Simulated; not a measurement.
The structure comes from a relaxation in the same program, started in the zincblende type, and has space group F-43m. Whether it is a known phase or the ground state wasn't checked.

An input for PtS and the output that it gave: DFT, PBE, all-electron LAPW, scalar-relativistic.

```yaml
crystal:
  lattice:
    - [0.0, 2.7074224404, 2.7074224404]
    - [2.7074224404, 0.0, 2.7074224404]
    - [2.7074224404, 2.7074224404, 0.0]
  atoms:
    - { symbol: Pt, position: [0.0, 0.0, 0.0] }
    - { symbol: S, position: [0.25, 0.25, 0.25] }
kpoints:
  mp_grid: { grid: [12, 12, 12] }
  band_path:
    path:
      - [0.0, 0.0, 0.0]
      - [-0.5, -0.5, 0.0]
      - [-0.375, -0.375, 0.25]
      - [-0.375, 0.0, 0.375]
      - [0.0, 0.0, 0.0]
      - [0.0, 0.0, 0.5]
      - [-0.5, -0.25, 0.25]
      - [-0.5, -0.5, 0.0]
    npoints: 8
scf:
  occupations: { method: fermi_dirac, width: 0.03 }
hamiltonian:
  xc: pbe
  pseudopotentials: { kind: all_electron, lapw: { basis_error: 0.0005 } }
output:
  forces: true
  stress: true
  eigenvalues: true
  populations: true
  dos: { projected: true, de: 0.2, e_range: [-14, 8] }
```

The log:

```
Pt: projections on atomic orbitals take those of the free atom 1s2 2s2 2p6 3s2 3p6 3d10 4s2 4p6 4d10 4f14 5s2 5p6 5d9 6s1, of charge +0.00 (hamiltonian.pseudopotentials.projection_atoms)
S: projections on atomic orbitals take those of the free atom 1s2 2s2 2p6 3s2 3p4, of charge +0.00 (hamiltonian.pseudopotentials.projection_atoms)
LAPW: plane waves up to 9.216 Å⁻¹, error target 5.0e-4 eV per atom; small_component_spin mean_spin; S in spheres of 1.020 Å, 14 of its electrons in bands, Dirac shells []; Pt in spheres of 1.324 Å, 42 of its electrons in bands, Dirac shells []
Engine: dft
Pseudopotentials: kind: all_electron
Pseudopotential: Pt, LAPW, valence charge 42, Koelling and Harmon's equation, gaussian nucleus
Pseudopotential: S, LAPW, valence charge 14, Koelling and Harmon's equation, gaussian nucleus
Functional definition: PBE
  parameter kappa = 0.804
  parameter beta = 0.06672455060314922
  exchange = pbe_x(kappa = kappa, mu = beta*pi^2/3)
  correlation = pbe_c(beta = beta)
Crystal: 2 atoms, lattice volume = 39.692 Å³
Basis set: ecut = 323.60592533277395 eV, 531 PW (Γ), exchange–correlation at level 2
Bands: 34, of which v1, the nominal top of the filled ones, is band 28 counted from 1 (27 counted from 0)
Symmetry: 24 space group operations
Space group: F-43m (ITA 216), of the structure as read, at distance tolerance 3.4e-5 Å
k-points: 72 of 1728 (time reversal used)
Non-local potential: Pt, projectors of the file, none
Non-local potential: S, projectors of the file, none
Initial density: superposition of atomic densities (chi_scale 0.1, normalization cell, long waves kept (reshape's long-wave potential 0.00 eV rms))
Initial wavefunctions: plane waves of lowest kinetic energy (no species holds an atomic orbital)
Functional: x = pbe(κ = 0.804, μ = 0.2195149727645171), c = pbe(β = 0.06672455060314922)
iter 1 solved again at ethr=1.16e-3 eV; its pass at ethr=1.00e-1 eV (dr2=6.49e-1 eV) is discarded
SCF iter   1: F=—  HF=-511820.350463 eV  |F-HF|=—  |Δ(HF+E_count)|=         —  Δρ=3.74e-2  dr2=6.51e-1  ethr=1.16e-3  ⟨swp⟩=2.0  Hψ=15508  notcnv=0
preconditioner: auto → LDOS  [metal: Δε(μ)=0.024 eV  Ē_g=11.558 eV  σ=0.030 eV  W_gap=0.19  n_scr=14 (ndim 8)  ℏωp=23.6 eV  f_vac=0.205  D(μ)=2.33/eV (n_scr^D=14)  β→1.0]
SCF iter   2: F=—  HF=-511819.984907 eV  |F-HF|=—  |Δ(HF+E_count)|=   3.66e-1  Δρ=1.60e-2  dr2=1.57e-1  ethr=1.16e-3  ⟨swp⟩=2.0  Hψ=7273  notcnv=0
SCF iter   3: F=—  HF=-511819.990353 eV  |F-HF|=—  |Δ(HF+E_count)|=   5.45e-3  Δρ=4.92e-3  dr2=1.59e-2  ethr=2.80e-4  ⟨swp⟩=3.0  Hψ=7406  notcnv=0
iter 4 solved again at ethr=2.75e-6 eV; its pass at ethr=2.84e-5 eV (dr2=1.54e-3 eV) is discarded
SCF iter   4: F=—  HF=-511819.960896 eV  |F-HF|=—  |Δ(HF+E_count)|=         —  Δρ=1.71e-3  dr2=1.54e-3  ethr=2.75e-6  ⟨swp⟩=2.0  Hψ=12232  notcnv=0
the basis was enlarged: its passes take 393.5 KiB over the memory plan, 1 of 1 planned eigensolver slots
SCF iter   5: F=—  HF=-511819.954845 eV  |F-HF|=—  |Δ(HF+E_count)|=   6.05e-3  Δρ=6.02e-4  dr2=9.95e-5  ethr=2.75e-6  ⟨swp⟩=2.0  Hψ=6846  notcnv=0
SCF iter   6: F=—  HF=-511819.954854 eV  |F-HF|=—  |Δ(HF+E_count)|=   8.50e-6  Δρ=1.35e-4  dr2=4.03e-6  ethr=1.78e-7  ⟨swp⟩=2.0  Hψ=6844  notcnv=0
SCF iter   7: F=-511819.954857 eV  HF=-511819.954857 eV  |F-HF|=9.66e-9  |Δ(HF+E_count)|=   3.53e-6  Δρ=1.17e-5  dr2=3.92e-8  ethr=7.19e-9  ⟨swp⟩=3.0  Hψ=7236  notcnv=0
SCF 1 converged in 7 iterations: F = -511819.954857 eV  dr2 = 3.92e-8
NSCF: frozen V_eff on 57 k-points
SCF converged after 7 iterations
Free energy (F): -511819.954857 eV
Harris-Foulkes:  -511819.954857 eV  (|F-HF|=9.66e-9)
Internal energy: -511819.949749 eV  (E = F + TS)
E sigma→0 (E₀):  -511819.952303 eV
Entropy (-TS):   -0.005108 eV (-2.554 meV/atom)
Fermi energy:    14.298500 eV
--- Per-component energies (eV) ---
  E_band       = -5095.945839
  E_kinetic    = 579797.979106
  E_xc         = -10391.295031
  E_electrostatic = -1081226.633825  (all electrons and nuclei)
  E_smearing   = -0.005108  (= −TS)
  E_closure    = 0.000000  (closes the sum)
  E_atoms      = -511809.800272  (free atoms, spherical and without spin; not in F)
  Σ components = -511819.954857   (vs F -511819.954857, Δ=0.00e0)
  Basis errors (estimates in eV, not in F): energy 2.4e-4 per atom: plane waves 2.1e-4 (1.3e-4 summed), levels above the bands 5.4e-165, relativity 9.5e-9, radial functions 2.2e-5, core shells 4.3e-7; eigenvalues (radial functions only) 5.9e-7; not estimated: angular momenta, meshes, grids; target (lapw.basis_error) 5.0e-4; muffin-tin radii S 1.020 Å, Pt 1.324 Å
--- Forces (eV/Å), atoms counted from 1 ---
  atom   1  Pt    -0.00000000     0.00000000     0.00000000
  atom   2  S      0.00000000     0.00000000    -0.00000000
  max |Σ_I F_I| component: 1.85e-17 eV/Å
--- Stress (GPa, compression-positive) ---
        0.078175       0.000000       0.000000
        0.000000       0.078175      -0.000000
        0.000000      -0.000000       0.078175
  P = ⅓ Tr σ = 0.0782 GPa (0.782 kbar)
--- Band table (eV; the first three rows and the last of 72) ---
  k-point 0: bands = ["-289.0468", "-289.0468", "-289.0468", "-289.0078", "-289.0078", "-193.0202", "-137.8183", "-137.8183", "-137.8183", "-84.2800", "-52.8035", "-52.7750", "-52.7750", "-52.7750", "-52.7529", "-52.7529", "-52.7529", "-38.5357", "-38.5357", "-38.5357", "-0.8253", "7.9813", "7.9813", "7.9813", "11.1143", "11.1143", "15.2388", "16.5319", "16.5319", "16.5319", "21.1473", "21.1473", "21.1473", "27.0356"]
  k-point 1: bands = ["-289.0468", "-289.0468", "-289.0468", "-289.0078", "-289.0078", "-193.0202", "-137.8183", "-137.8183", "-137.8183", "-84.2800", "-52.8035", "-52.7750", "-52.7750", "-52.7750", "-52.7529", "-52.7529", "-52.7529", "-38.5364", "-38.5359", "-38.5359", "-0.7741", "7.9241", "8.0129", "8.0129", "11.1023", "11.1023", "15.2392", "16.4266", "16.4381", "16.4381", "20.9133", "21.2586", "21.2586", "26.8356"]
  k-point 2: bands = ["-289.0468", "-289.0468", "-289.0468", "-289.0078", "-289.0078", "-193.0202", "-137.8183", "-137.8183", "-137.8183", "-84.2800", "-52.8035", "-52.7750", "-52.7750", "-52.7750", "-52.7529", "-52.7529", "-52.7529", "-38.5384", "-38.5362", "-38.5362", "-0.6315", "7.7932", "8.0971", "8.0971", "11.0845", "11.0845", "14.7929", "16.1669", "16.1669", "16.5515", "20.5703", "21.5506", "21.5506", "26.3584"]
  k-point 71: bands = ["-289.0468", "-289.0468", "-289.0468", "-289.0078", "-289.0078", "-193.0202", "-137.8183", "-137.8183", "-137.8183", "-84.2798", "-52.8034", "-52.7750", "-52.7750", "-52.7750", "-52.7529", "-52.7529", "-52.7529", "-38.5440", "-38.5420", "-38.5398", "0.2774", "8.0219", "8.0473", "9.2294", "10.9220", "11.2032", "11.6983", "12.5947", "13.9607", "20.2696", "20.7142", "22.2548", "23.0106", "27.6094"]
--- Löwdin populations: 2 sites ---
  site symbol       q [e]
     0     Pt     77.5158
     1      S     16.2183
  spilling = 0.002829 (of n_electrons = 94.000000)
```

Timing: the run behind this (2 atoms in its input) took 35 s of wall time on one thread (processor not recorded). The program was a development build.
